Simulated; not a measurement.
ZnGeO₃ built on the ilmenite prototype: a relaxation of cell and atoms (PBEsol). The starting cell was estimated from covalent radii.

```yaml
crystal:
  lattice:
    - [2.30732125, 1.3321325448, 4.2454711]
    - [-2.30732125, 1.3321325448, 4.2454711]
    - [0.0, -2.6642650896, 4.2454711]
  atoms:
    - { symbol: Zn, position: [0.644, 0.644, 0.644] }
    - { symbol: Zn, position: [0.356, 0.356, 0.356] }
    - { symbol: Ge, position: [0.854, 0.854, 0.854] }
    - { symbol: Ge, position: [0.146, 0.146, 0.146] }
    - { symbol: O, position: [0.778, 0.438, 0.049] }
    - { symbol: O, position: [0.049, 0.778, 0.438] }
    - { symbol: O, position: [0.562, 0.951, 0.222] }
    - { symbol: O, position: [0.438, 0.049, 0.778] }
    - { symbol: O, position: [0.222, 0.562, 0.951] }
    - { symbol: O, position: [0.951, 0.222, 0.562] }
kpoints:
  mp_grid: { grid: [6, 6, 6] }
hamiltonian:
  xc: pbesol
scf:
  occupations: { method: fermi_dirac, width: 0.03 }
relax:
  f_tol: 0.01
  cell: {}
  max_steps: 120
```

The trajectory has 15 recorded frames, each with positions in Å and forces in eV/Å. The last, and any step after a large change of cell, is solved on a basis re-selected at its cell; pressure is positive in compression.

Step 1: energy 0.0 meV/atom from step 1, largest force component 2.450 eV/Å, pressure +81.73 GPa
```xyz
10
Lattice="2.3073 1.3321 4.2455 -2.3073 1.3321 4.2455 0.0000 -2.6643 4.2455" Properties=species:S:1:pos:R:3:forces:R:3 pbc="T T T"
Zn    0.0000    0.0000    8.2022    0.0000    0.0000   -1.1065
Zn    0.0000    0.0000    4.5342    0.0000    0.0000    1.1065
Ge    0.0000    0.0000   10.8769    0.0000    0.0000   -2.4498
Ge    0.0000    0.0000    1.8595    0.0000    0.0000    2.4498
O     0.7845    1.4893    5.3705   -1.4790   -0.1059   -0.8818
O    -1.6820   -0.0653    5.3705    0.8312   -1.2279   -0.8818
O    -0.8975    1.4241    7.3659   -0.6478   -1.3338    0.8818
O     0.8975   -1.4241    5.3705    0.6478    1.3338   -0.8818
O    -0.7845   -1.4893    7.3659    1.4790    0.1059    0.8818
O     1.6820    0.0653    7.3659   -0.8312    1.2279    0.8818
```

Step 2: energy -310.5 meV/atom from step 1, largest force component 1.485 eV/Å, pressure +32.00 GPa
```xyz
10
Lattice="2.3899 1.3798 4.4153 -2.3899 1.3798 4.4153 0.0000 -2.7596 4.4153" Properties=species:S:1:pos:R:3:forces:R:3 pbc="T T T"
Zn    0.0000    0.0000    8.5227    0.0000    0.0000   -0.7429
Zn    0.0000    0.0000    4.7231    0.0000    0.0000    0.7429
Ge    0.0000    0.0000   11.2916    0.0000    0.0000   -1.4852
Ge    0.0000    0.0000    1.9542    0.0000    0.0000    1.4852
O     0.8117    1.5425    5.5917   -0.6977    0.0568   -0.3425
O    -1.7417   -0.0683    5.5917    0.2996   -0.6326   -0.3425
O    -0.9300    1.4742    7.6541   -0.3981   -0.5758    0.3425
O     0.9300   -1.4742    5.5917    0.3981    0.5758   -0.3425
O    -0.8117   -1.5425    7.6541    0.6977   -0.0568    0.3425
O     1.7417    0.0683    7.6541   -0.2996    0.6326    0.3425
```

Step 3: energy -397.0 meV/atom from step 1, largest force component 0.843 eV/Å, pressure +6.43 GPa
```xyz
10
Lattice="2.4527 1.4161 4.5311 -2.4527 1.4161 4.5311 0.0000 -2.8322 4.5311" Properties=species:S:1:pos:R:3:forces:R:3 pbc="T T T"
Zn    0.0000    0.0000    8.7191    0.0000    0.0000   -0.5446
Zn    0.0000    0.0000    4.8742    0.0000    0.0000    0.5446
Ge    0.0000    0.0000   11.5598    0.0000    0.0000   -0.8434
Ge    0.0000    0.0000    2.0336    0.0000    0.0000    0.8434
O     0.8348    1.5914    5.7411   -0.2594    0.0606   -0.0229
O    -1.7956   -0.0727    5.7411    0.0773   -0.2550   -0.0229
O    -0.9608    1.5187    7.8522   -0.1822   -0.1944    0.0229
O     0.9608   -1.5187    5.7411    0.1822    0.1944   -0.0229
O    -0.8348   -1.5914    7.8522    0.2594   -0.0606    0.0229
O     1.7956    0.0727    7.8522   -0.0773    0.2550    0.0229
```

Step 4: energy -408.6 meV/atom from step 1, largest force component 0.365 eV/Å, pressure +0.10 GPa
```xyz
10
Lattice="2.4845 1.4344 4.5538 -2.4845 1.4344 4.5538 0.0000 -2.8689 4.5538" Properties=species:S:1:pos:R:3:forces:R:3 pbc="T T T"
Zn    0.0000    0.0000    8.5500    0.0000    0.0000    0.2666
Zn    0.0000    0.0000    5.1114    0.0000    0.0000   -0.2666
Ge    0.0000    0.0000   11.4963    0.0000    0.0000    0.3650
Ge    0.0000    0.0000    2.1652    0.0000    0.0000   -0.3650
O     0.8619    1.6297    5.7812    0.0596   -0.1804   -0.2085
O    -1.8423   -0.0684    5.7812    0.1264    0.1418   -0.2085
O    -0.9804    1.5612    7.8802    0.1860   -0.0386    0.2085
O     0.9804   -1.5612    5.7812   -0.1860    0.0386   -0.2085
O    -0.8619   -1.6297    7.8802   -0.0596    0.1804    0.2085
O     1.8423    0.0684    7.8802   -0.1264   -0.1418    0.2085
```

Step 5: energy -412.7 meV/atom from step 1, largest force component 0.150 eV/Å, pressure -0.09 GPa
```xyz
10
Lattice="2.4735 1.4281 4.5712 -2.4735 1.4281 4.5712 0.0000 -2.8561 4.5712" Properties=species:S:1:pos:R:3:forces:R:3 pbc="T T T"
Zn    0.0000    0.0000    8.6542    0.0000    0.0000    0.0947
Zn    0.0000    0.0000    5.0593    0.0000    0.0000   -0.0947
Ge    0.0000    0.0000   11.5697    0.0000    0.0000    0.0071
Ge    0.0000    0.0000    2.1437    0.0000    0.0000   -0.0071
O     0.8543    1.6090    5.7909    0.0206    0.1331    0.1501
O    -1.8206   -0.0647    5.7909   -0.1256   -0.0487    0.1501
O    -0.9663    1.5444    7.9226   -0.1050    0.0844   -0.1501
O     0.9663   -1.5444    5.7909    0.1050   -0.0844    0.1501
O    -0.8543   -1.6090    7.9226   -0.0206   -0.1331   -0.1501
O     1.8206    0.0647    7.9226    0.1256    0.0487   -0.1501
```

Step 6: energy -413.3 meV/atom from step 1, largest force component 0.049 eV/Å, pressure +0.15 GPa
```xyz
10
Lattice="2.4784 1.4309 4.5487 -2.4784 1.4309 4.5487 0.0000 -2.8618 4.5487" Properties=species:S:1:pos:R:3:forces:R:3 pbc="T T T"
Zn    0.0000    0.0000    8.6190    0.0000    0.0000    0.0267
Zn    0.0000    0.0000    5.0270    0.0000    0.0000   -0.0267
Ge    0.0000    0.0000   11.5229    0.0000    0.0000   -0.0429
Ge    0.0000    0.0000    2.1231    0.0000    0.0000    0.0429
O     0.8535    1.6151    5.7665   -0.0078    0.0486    0.0004
O    -1.8255   -0.0684    5.7665   -0.0382   -0.0311    0.0004
O    -0.9719    1.5467    7.8794   -0.0460    0.0175   -0.0004
O     0.9719   -1.5467    5.7665    0.0460   -0.0175    0.0004
O    -0.8535   -1.6151    7.8794    0.0078   -0.0486   -0.0004
O     1.8255    0.0684    7.8794    0.0382    0.0311   -0.0004
```

Step 7: energy -413.4 meV/atom from step 1, largest force component 0.009 eV/Å, pressure -0.05 GPa
```xyz
10
Lattice="2.4773 1.4303 4.5577 -2.4773 1.4303 4.5577 0.0000 -2.8605 4.5577" Properties=species:S:1:pos:R:3:forces:R:3 pbc="T T T"
Zn    0.0000    0.0000    8.6393    0.0000    0.0000    0.0025
Zn    0.0000    0.0000    5.0337    0.0000    0.0000   -0.0025
Ge    0.0000    0.0000   11.5432    0.0000    0.0000   -0.0083
Ge    0.0000    0.0000    2.1299    0.0000    0.0000    0.0083
O     0.8540    1.6172    5.7778   -0.0091   -0.0005    0.0016
O    -1.8275   -0.0690    5.7778    0.0050   -0.0076    0.0016
O    -0.9735    1.5482    7.8953   -0.0041   -0.0081   -0.0016
O     0.9735   -1.5482    5.7778    0.0041    0.0081    0.0016
O    -0.8540   -1.6172    7.8953    0.0091    0.0005   -0.0016
O     1.8275    0.0690    7.8953   -0.0050    0.0076   -0.0016
```

Step 8: energy -413.4 meV/atom from step 1, largest force component 0.005 eV/Å, pressure +0.01 GPa
```xyz
10
Lattice="2.4769 1.4300 4.5584 -2.4769 1.4300 4.5584 0.0000 -2.8601 4.5584" Properties=species:S:1:pos:R:3:forces:R:3 pbc="T T T"
Zn    0.0000    0.0000    8.6417    0.0000    0.0000    0.0014
Zn    0.0000    0.0000    5.0335    0.0000    0.0000   -0.0014
Ge    0.0000    0.0000   11.5449    0.0000    0.0000    0.0004
Ge    0.0000    0.0000    2.1302    0.0000    0.0000   -0.0004
O     0.8530    1.6167    5.7791    0.0048   -0.0005   -0.0011
O    -1.8266   -0.0696    5.7791   -0.0020    0.0044   -0.0011
O    -0.9736    1.5471    7.8960    0.0028    0.0039    0.0011
O     0.9736   -1.5471    5.7791   -0.0028   -0.0039   -0.0011
O    -0.8530   -1.6167    7.8960   -0.0048    0.0005    0.0011
O     1.8266    0.0696    7.8960    0.0020   -0.0044    0.0011
```

Step 9: energy -445.6 meV/atom from step 1, largest force component 0.036 eV/Å, pressure +4.40 GPa
```xyz
10
Lattice="2.4769 1.4300 4.5584 -2.4769 1.4300 4.5584 0.0000 -2.8601 4.5584" Properties=species:S:1:pos:R:3:forces:R:3 pbc="T T T"
Zn    0.0000    0.0000    8.6417    0.0000    0.0000    0.0365
Zn    0.0000    0.0000    5.0335    0.0000    0.0000   -0.0365
Ge    0.0000    0.0000   11.5449    0.0000    0.0000    0.0087
Ge    0.0000    0.0000    2.1302    0.0000    0.0000   -0.0087
O     0.8530    1.6167    5.7791    0.0131    0.0023   -0.0146
O    -1.8266   -0.0696    5.7791   -0.0085    0.0102   -0.0146
O    -0.9736    1.5471    7.8960    0.0046    0.0125    0.0146
O     0.9736   -1.5471    5.7791   -0.0046   -0.0125   -0.0146
O    -0.8530   -1.6167    7.8960   -0.0131   -0.0023    0.0146
O     1.8266    0.0696    7.8960    0.0085   -0.0102    0.0146
```

Step 10: energy -446.6 meV/atom from step 1, largest force component 0.097 eV/Å, pressure -0.27 GPa
```xyz
10
Lattice="2.4919 1.4387 4.6116 -2.4919 1.4387 4.6116 0.0000 -2.8774 4.6116" Properties=species:S:1:pos:R:3:forces:R:3 pbc="T T T"
Zn    0.0000    0.0000    8.7597    0.0000    0.0000   -0.0907
Zn    0.0000    0.0000    5.0751    0.0000    0.0000    0.0907
Ge    0.0000    0.0000   11.6654    0.0000    0.0000    0.0965
Ge    0.0000    0.0000    2.1693    0.0000    0.0000   -0.0965
O     0.8612    1.6190    5.8566   -0.0351    0.0728   -0.0342
O    -1.8327   -0.0637    5.8566   -0.0455   -0.0667   -0.0342
O    -0.9715    1.5553    7.9782   -0.0806    0.0060    0.0342
O     0.9715   -1.5553    5.8566    0.0806   -0.0060   -0.0342
O    -0.8612   -1.6190    7.9782    0.0351   -0.0728    0.0342
O     1.8327    0.0637    7.9782    0.0455    0.0667    0.0342
```

Step 11: energy -447.1 meV/atom from step 1, largest force component 0.048 eV/Å, pressure -0.11 GPa
```xyz
10
Lattice="2.4912 1.4383 4.6104 -2.4912 1.4383 4.6104 0.0000 -2.8766 4.6104" Properties=species:S:1:pos:R:3:forces:R:3 pbc="T T T"
Zn    0.0000    0.0000    8.7371    0.0000    0.0000    0.0251
Zn    0.0000    0.0000    5.0942    0.0000    0.0000   -0.0251
Ge    0.0000    0.0000   11.6765    0.0000    0.0000   -0.0479
Ge    0.0000    0.0000    2.1547    0.0000    0.0000    0.0479
O     0.8578    1.6269    5.8521    0.0188   -0.0078   -0.0015
O    -1.8378   -0.0705    5.8521   -0.0026    0.0202   -0.0015
O    -0.9800    1.5563    7.9791    0.0161    0.0123    0.0015
O     0.9800   -1.5563    5.8521   -0.0161   -0.0123   -0.0015
O    -0.8578   -1.6269    7.9791   -0.0188    0.0078    0.0015
O     1.8378    0.0705    7.9791    0.0026   -0.0202    0.0015
```

Step 12: energy -447.2 meV/atom from step 1, largest force component 0.005 eV/Å, pressure +0.01 GPa
```xyz
10
Lattice="2.4910 1.4382 4.6081 -2.4910 1.4382 4.6081 0.0000 -2.8763 4.6081" Properties=species:S:1:pos:R:3:forces:R:3 pbc="T T T"
Zn    0.0000    0.0000    8.7351    0.0000    0.0000    0.0020
Zn    0.0000    0.0000    5.0891    0.0000    0.0000   -0.0020
Ge    0.0000    0.0000   11.6653    0.0000    0.0000    0.0055
Ge    0.0000    0.0000    2.1589    0.0000    0.0000   -0.0055
O     0.8596    1.6259    5.8486   -0.0004   -0.0023   -0.0012
O    -1.8379   -0.0685    5.8486    0.0022    0.0008   -0.0012
O    -0.9783    1.5574    7.9756    0.0018   -0.0015    0.0012
O     0.9783   -1.5574    5.8486   -0.0018    0.0015   -0.0012
O    -0.8596   -1.6259    7.9756    0.0004    0.0023    0.0012
O     1.8379    0.0685    7.9756   -0.0022   -0.0008    0.0012
```

Step 13: energy -448.5 meV/atom from step 1, largest force component 0.006 eV/Å, pressure +0.06 GPa
```xyz
10
Lattice="2.4910 1.4382 4.6081 -2.4910 1.4382 4.6081 0.0000 -2.8763 4.6081" Properties=species:S:1:pos:R:3:forces:R:3 pbc="T T T"
Zn    0.0000    0.0000    8.7351    0.0000    0.0000    0.0027
Zn    0.0000    0.0000    5.0891    0.0000    0.0000   -0.0027
Ge    0.0000    0.0000   11.6653    0.0000    0.0000    0.0059
Ge    0.0000    0.0000    2.1589    0.0000    0.0000   -0.0059
O     0.8596    1.6259    5.8486   -0.0007   -0.0025   -0.0014
O    -1.8379   -0.0685    5.8486    0.0025    0.0006   -0.0014
O    -0.9783    1.5574    7.9756    0.0018   -0.0019    0.0014
O     0.9783   -1.5574    5.8486   -0.0018    0.0019   -0.0014
O    -0.8596   -1.6259    7.9756    0.0007    0.0025    0.0014
O     1.8379    0.0685    7.9756   -0.0025   -0.0006    0.0014
```

Step 14: energy -448.5 meV/atom from step 1, largest force component 0.007 eV/Å, pressure -0.02 GPa
```xyz
10
Lattice="2.4909 1.4381 4.6096 -2.4909 1.4381 4.6096 0.0000 -2.8762 4.6096" Properties=species:S:1:pos:R:3:forces:R:3 pbc="T T T"
Zn    0.0000    0.0000    8.7396    0.0000    0.0000   -0.0008
Zn    0.0000    0.0000    5.0893    0.0000    0.0000    0.0008
Ge    0.0000    0.0000   11.6699    0.0000    0.0000   -0.0003
Ge    0.0000    0.0000    2.1590    0.0000    0.0000    0.0003
O     0.8593    1.6256    5.8504    0.0023    0.0026    0.0072
O    -1.8375   -0.0687    5.8504   -0.0034    0.0007    0.0072
O    -0.9782    1.5570    7.9785   -0.0011    0.0033   -0.0072
O     0.9782   -1.5570    5.8504    0.0011   -0.0033    0.0072
O    -0.8593   -1.6256    7.9785   -0.0023   -0.0026   -0.0072
O     1.8375    0.0687    7.9785    0.0034   -0.0007   -0.0072
```

Step 15: energy -448.5 meV/atom from step 1, largest force component 0.007 eV/Å, pressure -0.02 GPa
```xyz
10
Lattice="2.4909 1.4381 4.6096 -2.4909 1.4381 4.6096 0.0000 -2.8762 4.6096" Properties=species:S:1:pos:R:3:forces:R:3 pbc="T T T"
Zn    0.0000    0.0000    8.7396    0.0000    0.0000   -0.0008
Zn    0.0000    0.0000    5.0893    0.0000    0.0000    0.0008
Ge    0.0000    0.0000   11.6699    0.0000    0.0000   -0.0002
Ge    0.0000    0.0000    2.1590    0.0000    0.0000    0.0002
O     0.8593    1.6256    5.8504    0.0023    0.0026    0.0072
O    -1.8375   -0.0687    5.8504   -0.0034    0.0007    0.0072
O    -0.9782    1.5570    7.9785   -0.0011    0.0033   -0.0072
O     0.9782   -1.5570    5.8504    0.0011   -0.0033    0.0072
O    -0.8593   -1.6256    7.9785   -0.0023   -0.0026   -0.0072
O     1.8375    0.0687    7.9785    0.0034   -0.0007   -0.0072
```

The walk took 12 steps and changed the volume by +26.5 %. The last SCF, on a fresh basis, lies 449 meV an atom below the first. Final cell: the symmetry is R-3 (No. 148, trigonal); a = 4.982 Å, c = 13.829 Å in the conventional setting, 9.91 Å³ an atom. Zn is surrounded by 6 O at 1.99–2.29 Å; Ge is surrounded by 6 O at 1.88–1.94 Å; O is surrounded by 2 Ge at 1.88–1.94 Å and 2 Zn at 1.99–2.29 Å.

Command: `dft run input.yaml --threads 4 --pin off --max-ram 4608MiB --backend cpu --events-out ev --progress --plain --runs-dir out`. It took 48 s on 4 threads of Arm Neoverse V1 (shared host); peak host memory 0.58 GiB.

Spin-unpolarised throughout. Whether this structure exists isn't addressed.
